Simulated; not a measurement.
Suppose NaAg₂ takes space group P-3m1 (No. 164), with Na on 2d; Ag on 2d and 2d. Recipe of this trial structure of NaAg₂: close-packed layers stacked ABABAB (elements of the layers in order: Ag Ag Ag Na Na Ag).

The calculation used an electronic-structure code, DFT PBE, scalar-relativistic, plane waves, PAW. Cutoff 420 eV, Γ-centred mesh, Gaussian smearing, no spin polarisation.

Formation energies are uncorrected and refer to the elements' standard structures at the same level.

Task: Predict the relaxed structure.

Result:

Space group P-3m1 (No. 164). a = 3.069 Å, b = 3.069 Å, c = 15.280 Å, α = 90.00°, β = 90.00°, γ = 120.00°
```tsv
atom	site	symmetry	x	y	z
Na	2d	3m.	0.6667	0.3333	0.3930
Ag	2d	3m.	0.3333	0.6667	0.9247
Ag	2d	3m.	0.3333	0.6667	0.2266
```

Na has 6 Na at 3.07 Å and 3 Ag at 3.10 Å; Ag on its first site is surrounded by 12 Ag at 2.90–3.07 Å; Ag on its second site has 9 Ag at 2.91–3.07 Å and 3 Na at 3.10 Å. Another local minimum with the same sites may exist.

Task: Where does its energy lie, and is it a metal?

Result: The formation energy is +0.07 eV/atom. The gap on the 12×12×4 mesh of the 6-atom cell is 0 eV (a metal). A positive value: parting into the elements would lower its energy.

The last run used Gaussian smearing of 0.10 eV. Symmetry constrained the relaxation, so the result can be a saddle point.

Wall-clock times with 6 atoms in the input, where recorded: PBE single point, 1.4 s; PBE cell relaxation (2 runs), 9.7 to 55 s each. They ran on one thread of AMD EPYC 9R45 (Zen 5). Launch command: `dft run input.yaml --threads 1 --pin off --max-ram 2560MiB --backend cpu --events-out ev --progress --plain --runs-dir out`. Each time covers all that its run computed. The hosts were shared with other jobs. The program was a development build.
